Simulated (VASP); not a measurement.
From an unnamed-code input to VASP: ZnSnP$_{2}$ (strained II-IV-V2 ordering on zincblende lattice)

Unnamed-code input

```yaml
crystal:
  lattice:
    - [1.900890351, 1.0974795559, 6.2031461223]
    - [-1.900890351, 1.0974795559, 6.2031461223]
    - [0.0, -2.1949591117, 6.2031461223]
  atoms:
    - { symbol: Zn, position: [1.0087844113, 0.0087844113, 0.0087844113] }
    - { symbol: Sn, position: [0.4920962932, 0.4920962932, 0.4920962932] }
    - { symbol: P, position: [0.3645167352, 0.3645167352, 0.3645167352] }
    - { symbol: P, position: [0.8846025603, 0.8846025603, 0.8846025603] }
kpoints:
  mp_grid: { grid: [8, 8, 8] }
  band_path:
    path:
      - [0.0, 0.0, 0.0]
      - [-0.5, -0.5, -0.5]
      - [-0.5, -0.1875345113, -0.8124654887]
      - [-0.1875345113, 0.1875345113, -0.5]
      - [0.0, 0.0, -0.5]
      - [0.0, 0.3437672557, -0.3437672557]
      - [-0.3437672557, 0.0, -0.6562327443]
      - [-0.5, 0.0, -0.5]
      - [0.0, 0.5, 0.5]
    npoints: 1
hamiltonian:
  xc: pbe
scf:
  occupations: { method: fermi_dirac, width: 0.02 }
  n_extra_bands: 5
output:
  forces: true
  stress: true
  eigenvalues: true
```

**Question.** Translate this input to VASP.

**Answer.** 

INCAR

```
LCHARG = .FALSE.
LWAVE = .FALSE.
ISMEAR = -1
LREAL = .FALSE.
PREC = Accurate
GGA = PE
NBANDS = 26
IBRION = -1
NSW = 0
ENCUT = 520
ISIF = 2
EDIFF = 1E-7
SIGMA = 0.02
LASPH = .TRUE.
NELM = 120
```

KPOINTS

```
KPOINTS created by Atomic Simulation Environment
0
Gamma
8 8 8
0 0 0
```

KPOINTS_OPT

```
special points
9
Reciprocal
0.0000000000 0.0000000000 0.0000000000 1
-0.5000000000 -0.5000000000 -0.5000000000 1
-0.5000000000 -0.1875345113 -0.8124654887 1
-0.1875345113 0.1875345113 -0.5000000000 1
0.0000000000 0.0000000000 -0.5000000000 1
0.0000000000 0.3437672557 -0.3437672557 1
-0.3437672557 0.0000000000 -0.6562327443 1
-0.5000000000 0.0000000000 -0.5000000000 1
0.0000000000 0.5000000000 0.5000000000 1
```

POSCAR

```
Zn Sn P
 1.0000000000000000
     1.9008903510145960    1.0974795558749062    6.2031461222970510
    -1.9008903510145960    1.0974795558749062    6.2031461222970510
     0.0000000000000000   -2.1949591116998124    6.2031461223058972
 Zn  Sn  P
   1   1   2
Cartesian
  1.9008903510145960  1.0974795558753456  6.3666190823465936
 -0.0000000000000000  0.0000000000246049  9.1576356383578972
 -0.0000000000000000  0.0000000000182258  6.7834517176496529
 -0.0000000000000000  0.0000000000442303 16.4619568260179037
```

VASP ran with the recommended PBE PAW datasets (36 valence electrons in the cell). Other inputs would serve too.

```tsv
	unnamed code	VASP
gap between bands v and c	0.11 eV	0.12 eV
least direct gap	0.44 eV	0.45 eV
pressure	17.1 GPa	17.1 GPa
largest force	0.20 eV/Å	0.16 eV/Å
```

Datasets and cutoffs are each program's own. VASP's cell holds 36 valence electrons and the unnamed code's 36. The unnamed code's stress includes a Pulay correction; VASP's doesn't.

Run time: the PBE single point behind this (4 atoms in its input) needed 8.2 min of wall time on one MPI rank of Intel Xeon Platinum 8488C. Command: `mpirun -np 1 vasp_std`. The host was shared with other jobs.
